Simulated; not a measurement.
# Energy ranking of Al3GaSb4 structures

Theory: DFT PBE, scalar-relativistic, plane waves, PAW. All cells share a 420 eV cutoff and Γ-centred k meshes spaced at most about 0.3 Å⁻¹ (2π included). No spin polarisation.

Energies over the elements count from the elements' standard structures at the same level, with no fitted energy shifts.

All energies are static (0 K, no zero-point motion). The comparison covers the computed candidates alone. Spin–orbit coupling, which can matter for Sb, is left out. Kohn–Sham gaps at this level usually fall short of measured ones. The missing spin–orbit coupling can work the other way here.

Invented guesses were relaxed alike, and ends that match in structure were merged. ΔE counts from the first row. Coordination counts Sb atoms around Al and Ga (those within 1.25 times the shortest such distance or 1.15 times the sum of covalent radii, 1.27 where that leaves under three). The ends were matched against large subsets of the Crystallography Open Database and the Materials Project, so a missing match doesn't prove that a structure is unreported.

| # | reached from | type and space group | atoms | Å³/atom | coordination | ΔE (meV/atom) | gap on mesh (eV) | in databases | checks |
| --- | --- | --- | --- | --- | --- | --- | --- | --- | --- |
| 1 | Al and Ga ordered on zinc blende sites | P-43m (No. 215) | 8 | 30.1 | Al 4, Ga 4 | 0 | 0.41 | - | no imaginary mode at Γ (other wave vectors untested) |
| 2 | Al and Ga ordered on zinc blende sites | I-42m (No. 121) | 8 | 30.1 | Al 4, Ga 4 | 0 | 0.74 | no match | no imaginary mode on a 2×2×2 q mesh |
| 3 | Al and Ga ordered on zinc blende sites | Pmm2 (No. 25) | 8 | 30.1 | Al 4, Ga 4 | 1 | 0.71 | no match | phonons real on a 2×1×1 q mesh, imaginary between its points (to 7i cm⁻¹, which can come from the interpolation) |
| 4 | Al and Ga ordered on zinc blende sites | P-4m2 (No. 115) | 8 | 30.1 | Al 4, Ga 4 | 2 | 0.74 | no match | phonons real on a 2×2×1 q mesh, imaginary between its points (to 12i cm⁻¹, which can come from the interpolation) |
| 5 | Al and Ga ordered on wurtzite sites | P3m1 (No. 156) | 8 | 30.1 | Al 4, Ga 4 | 7 | 0.39 | no match | - |

The first two are tied within the noise. The first: Space group P-43m (No. 215), cubic, a = 6.223 Å. Al has 4 Sb at 2.69 Å; around Ga lie 4 Sb at 2.70 Å; around Sb lie 3 Al at 2.69 Å and 1 Ga at 2.70 Å. Its energy over the elements is −0.169 eV/atom. Whether it is stable depends on the other phases of the system, which aren't compared here. An observed structure of this formula, if there is one, may be missing.

```
CELL_PARAMETERS angstrom
6.22270 0.00000 0.00000
0.00000 6.22270 0.00000
0.00000 0.00000 6.22270
ATOMIC_POSITIONS crystal
Al 0.50000 0.50000 0.00000
Al 0.50000 0.00000 0.50000
Al 0.00000 0.50000 0.50000
Ga 0.00000 0.00000 0.00000
Sb 0.74991 0.74991 0.25009
Sb 0.74991 0.25009 0.74991
Sb 0.25009 0.74991 0.74991
Sb 0.25009 0.25009 0.25009
```

The second: Space group I-42m (No. 121), tetragonal, a = 6.222 Å, c = 12.445 Å. Around Al on a site of symmetry -42m lie 4 Sb at 2.70 Å; Al on a site of symmetry -4 has 4 Sb at 2.69 Å; Ga is surrounded by 4 Sb at 2.69 Å; around Sb lie 1 Ga at 2.69 Å and 3 Al at 2.69–2.70 Å. Counting Sb atoms around Al and Ga, the first and the second both have Al 4, Ga 4. Shaken at random and relaxed again, row 1 came back. Shaken at random and relaxed again, row 2 came back. Shaken at random and relaxed again, row 3 came back. Shaken at random and relaxed again, row 4 came back. Shaken at random and relaxed again, row 5 came back. Cells without such a test can be saddle points.

```cif
data_structure
_symmetry_space_group_name_H-M 'I-42m'
_symmetry_Int_Tables_number 121
_cell_length_a 6.2225
_cell_length_b 6.2225
_cell_length_c 12.4450
_cell_angle_alpha 90.000
_cell_angle_beta 90.000
_cell_angle_gamma 90.000
_cell_volume 481.86
loop_
_atom_site_label
_atom_site_type_symbol
_atom_site_symmetry_multiplicity
_atom_site_Wyckoff_symbol
_atom_site_fract_x
_atom_site_fract_y
_atom_site_fract_z
_atom_site_occupancy
Al1 Al 2 b 0.50000 0.50000 0.00000 1
Al2 Al 4 d 0.50000 0.00000 0.25000 1
Ga1 Ga 2 a 0.00000 0.00000 0.00000 1
Sb1 Sb 8 i 0.25023 0.25023 0.37497 1
```
